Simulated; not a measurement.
# YLu3O6 (A-La2O3 sites, Pm): the band gap by level of theory

All numbers come from an electronic-structure code. All values are calculated for a non-magnetic cell, which may be hypothetical.

The cell is a 10-atom cell of YLu3O6 built on A-La2O3 (relaxed group Pm); cell and atoms were relaxed with r2SCAN. Lu has 7 O at 2.15–2.52 Å; Lu has 7 O at 2.15–2.53 Å; O has 4 Lu at 2.14–2.30 Å; O has 3 Lu at 2.15–2.27 Å and 1 Y at 2.19 Å; O has 4 Lu at 2.48–2.59 Å and 2 Y at 2.50 Å; Y has 7 O at 2.19–2.54 Å; Lu has 7 O at 2.14–2.59 Å; O has 3 Lu at 2.15–2.16 Å and 1 Y at 2.36 Å (further sites aren't listed).

Space group Pm (No. 6). a = 5.777 Å, b = 3.589 Å, c = 6.217 Å, α = 90.00°, β = 90.00°, γ = 90.00°

| atom | site | symmetry | x | y | z |
| --- | --- | --- | --- | --- | --- |
| Lu | 1a | m | 0.7512 | 0.0000 | 0.3320 |
| Lu | 1b | m | 0.2508 | 0.5000 | 0.1689 |
| O | 1a | m | 0.3537 | 0.0000 | 0.3324 |
| O | 1b | m | 0.6429 | 0.5000 | 0.1706 |
| O | 1a | m | 0.9969 | 0.0000 | 0.0051 |
| Y | 1b | m | 0.7566 | 0.5000 | 0.8346 |
| Lu | 1a | m | 0.2545 | 0.0000 | 0.6640 |
| O | 1b | m | 0.3473 | 0.5000 | 0.8339 |
| O | 1a | m | 0.6437 | 0.0000 | 0.6627 |
| O | 1b | m | 0.0023 | 0.5000 | 0.4959 |

On this one geometry the levels give:
```csv
level,k mesh,gap (eV),kind,edges,least direct gap (eV),rough cost
PBE,4×8×4,4.00,direct,Γ,4.00,80 core-seconds
PBE+SOC,4×8×4,3.96,direct,Γ,3.96,8 core-minutes
r2SCAN,4×8×4,4.64,direct,Γ,4.64,80 core-seconds
```
PBE: smearing of 0.02 eV; the others have fixed occupations.
Wave cutoffs: 420 eV, 500 eV (r2SCAN). Run but not listed, since they were read on a mesh alone, on too coarse a mesh, or into states of the vacuum: HSE06, PBE0.
Costs come from shared machines and give only the order; PBE's includes the band path. The runs had 4 threads of Intel(R) Xeon(R) Platinum 8488C (Sapphire Rapids) (shared host).

r2SCAN gives a direct gap of 4.64 eV at Γ. Spin-orbit coupling changes the PBE gap by -0.044 eV, to 3.96 eV.

Spin-orbit coupling moves the least or the direct gap by up to 0.04 eV, so it can be left out where a tenth of an eV counts. All these functionals give a gap of the same kind, direct.

Only the levels marked +SOC include spin-orbit coupling.
